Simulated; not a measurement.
## 6 guesses for La2Ge2W and where they end

Theory: DFT PBE, scalar-relativistic, plane waves, PAW. All cells share a 420 eV cutoff and Γ-centred k meshes spaced at most about 0.3 Å⁻¹ (about 0.25 or finer for metals, 2π included). No spin polarisation in the final relaxations.

Each guess was relaxed in cell and atoms at zero pressure, within the symmetry of its start. These are static total energies at zero pressure. Coordination counts Ge atoms around La and W (those within 1.25 times the shortest such distance or 1.15 times the sum of covalent radii, 1.27 where that leaves under three; a plus sign parts nearer from farther groups; the shortest distance is added where it exceeds 1.18 times the sum of covalent radii; a slash parts the counts of unlike sites).

```csv
guess,made from,start group,V start (Å³/atom),end group,V end (Å³/atom),coordination at the end,gap on mesh (eV),E over the lowest end (meV/atom)
1,random cell,P4/mmm,23.5,P4/mmm,24.8,"La 2/8 from 4.0 Å, W 8",0,1346
2,Na2HgO2 type,I4/mmm,20.9,?,?,?,?,?
3,HoP2Ru2 type,I4/mmm,19.8,I4/mmm,23.1,"La 4, W 8",0,831
4,HoGe2Pd2 type,I4/mmm,22.5,I4/mmm,25.1,"La 4, W 8+16 from 5.1 Å",0,438
5,YbMg2Bi2 type,P-3m1,30.2,P-3m1,28.6,"La 4, W 6",0,0
6,random cell,P6/mmm,24.9,P6/mmm,32.7,"La 6, W 6",0,477
```

Guess 2 as it starts:

```
La Ge W
1.0
    -1.87643    1.87643    7.40802
     1.87643   -1.87643    7.40802
     1.87643    1.87643   -7.40802
La Ge W
2 2 1
Direct
  0.67768 0.67768 0.00000
  0.32232 0.32232 0.00000
  0.85046 0.85046 0.00000
  0.14954 0.14954 0.00000
  0.00000 0.00000 0.00000
```

Question: Predict the end of this guess and its energy over the lowest end.

Answer: It ends in space group I4/mmm (No. 139), with a = 4.274 Å, c = 14.443 Å, 26.4 Å³/atom and no gap. It lies 164 meV/atom over the lowest end, above guess 5 and below guess 4. Counting Ge atoms around La and W, this end has La 5, W 2 and the lowest (guess 5) has La 4, W 6.

```cif
data_structure
_symmetry_space_group_name_H-M 'P 1'
_symmetry_Int_Tables_number 1
_cell_length_a 7.8285
_cell_length_b 7.8285
_cell_length_c 7.8285
_cell_angle_alpha 148.314
_cell_angle_beta 148.314
_cell_angle_gamma 45.422
_cell_volume 131.94
loop_
_atom_site_label
_atom_site_type_symbol
_atom_site_fract_x
_atom_site_fract_y
_atom_site_fract_z
_atom_site_occupancy
La1 La 0.61778 0.61778 0.00000 1
La2 La 0.38222 0.38222 0.00000 1
Ge1 Ge 0.82828 0.82828 0.00000 1
Ge2 Ge 0.17172 0.17172 0.00000 1
W1 W 0.00000 0.00000 0.00000 1
```

The zero of energy is the elements' standard structures at the same level; no fitted shifts are applied.

Question: Is the lowest end bound against the elements?

Answer: Yes: its formation energy is −0.13 eV/atom. A negative formation energy is needed for stability but isn't enough: competing phases decide.

These runs have no spin–orbit coupling, which can matter for W. Cells relaxed within their symmetry can be saddle points. A lower structure may well exist outside this small set. Some structure types and database cells were kept out of the candidates from the start, so a known form may be missing.

Timing: 6 of the runs behind this (PBE cell relaxation; inputs of 5 atoms) took 41 s to 3.5 min of wall time each (median 1.8 min), on one thread of Intel Xeon 6975P-C (Granite Rapids). Launch command: `dft run input.yaml --threads 1 --pin off --max-ram 2560MiB --backend cpu --events-out ev --progress --plain --runs-dir out`. The hosts were shared with other jobs. The program was a development build.
